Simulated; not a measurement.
**Li3P: the band gap up the ladder of functionals**

The task here is to estimate one member of a computed series from the others.

The runs shown are made with an electronic-structure code. PAW datasets, plane waves. Spin-unpolarised throughout. Whether this structure exists isn't addressed.

### The structure to begin with

The cell was relaxed beforehand with r2SCAN.

Space group Fm-3m (No. 225), cubic; a = 5.931 Å in the conventional setting, 13.04 Å³ an atom. Li has 4 Li at 2.57 Å and 4 P at 2.57 Å; Li has 8 Li at 2.57 Å; P has 8 Li at 2.57 Å.

The structure in full:

Space group Fm-3m (No. 225). a = 5.931 Å, b = 5.931 Å, c = 5.931 Å, α = 90.00°, β = 90.00°, γ = 90.00°
```tsv
atom	site	symmetry	x	y	z
Li	8c	-43m	0.2500	0.7500	0.7500
Li	4b	m-3m	0.5000	0.0000	0.0000
P	4a	m-3m	0.0000	0.0000	0.0000
```

The first run:

input.yaml reads:

```yaml
crystal:
  lattice:
    - [0.0, 2.9655817417, 2.9655817417]
    - [2.9655817417, 0.0, 2.9655817417]
    - [2.9655817417, 2.9655817417, 0.0]
  atoms:
    - { symbol: Li, position: [0.25, 0.25, 0.25] }
    - { symbol: Li, position: [0.75, 0.75, 0.75] }
    - { symbol: Li, position: [0.5, 0.5, 0.5] }
    - { symbol: P, position: [0.0, 0.0, 0.0] }
kpoints:
  mp_grid: { grid: [8, 8, 8] }
  band_path:
    path:
      - [[0.0, 0.0, 0.0], [0.5, 3.006796586411e-35, 0.5], [0.625, 0.25, 0.625]]
      - [[0.375, 0.375, 0.75], [0.0, 0.0, 0.0], [0.5, 0.5, 0.5], [0.5, 0.25, 0.75], [0.5, 3.006796586411e-35, 0.5]]
    npoints: 10
hamiltonian:
  xc: pbe
scf:
  occupations: { method: fermi_dirac, width: 0.02 }
  n_extra_bands: 5
output:
  forces: true
  stress: true
  eigenvalues: true
```

Launch:

```console
$ dft run input.yaml --threads 2 --pin off --max-ram 2211MiB --backend cpu --events-out ev --progress --plain --runs-dir out
```

Among the steps run: PBE band path; r2SCAN; HSE06 at the same geometry; PBE0; LDA at the same geometry; G0W0 on PBE; DDH-PBE0 at the same geometry; r2SCAN0; r2SCANh.

One of the session's tables, all rows but one given; the rest of the session is left out.

| level | gap (eV) |
| --- | --- |
| PBE | 1.51 |
| r2SCAN | ? |
| HSE06 | 2.15 |
| PBE0 | 2.81 |
| LDA | 1.45 |
| G0W0@PBE (155 empty bands) | 2.29 |
| G0W0@PBE (386 empty bands) | 2.38 |
| DDH-PBE0 | 2.18 |
| r2SCAN0 | 3.07 |
| r2SCANh | 2.38 |

**Question.** Estimate the row for r2SCAN.

Worked estimate for «gap (eV)». Against the share of exact exchange, r2SCAN0 (0.25, 3.07), r2SCANh (0.1, 2.38) give a slope of 4.60 per unit share; at 0 the line stands at 1.92.

**Answer.** gap (eV): 1.93. In «gap (eV)» the line misses by -0.01.

Meshes: PBE 8×8×8, r2SCAN 8×8×8, HSE06 6×6×6, PBE0 6×6×6, LDA 8×8×8, DDH-PBE0 6×6×6, r2SCAN0 6×6×6, r2SCANh 6×6×6

In words: The gap runs from 1.45 eV (LDA) to 3.07 eV (r2SCAN0). PBE reaches 63 % of the G0W0@PBE value, and r2SCAN 81 %. PBE0 lies 0.66 eV above HSE06, which differs from it by screening the long-range exchange. G0W0 values are finite-basis, finite-mesh values.

To keep in mind: Warnings in the runs' records: stress exchange threshold loose, stress scf threshold loose.

Run times: 10 timed runs behind this (inputs of 4 atoms) needed 1.1 to 91 s of wall time each (median 66 s), on 2 threads of Arm Neoverse V1. Among them: LDA single point, 1.1 s; PBE band structure, 1.8 s; r2SCAN single point, 2.3 s; PBE0 single point, 67 s; r2SCAN0 single point, 80 s; r2SCANh single point, 84 s. Each time covers all that its run computed. The hosts were shared with other jobs. The program was a development build.
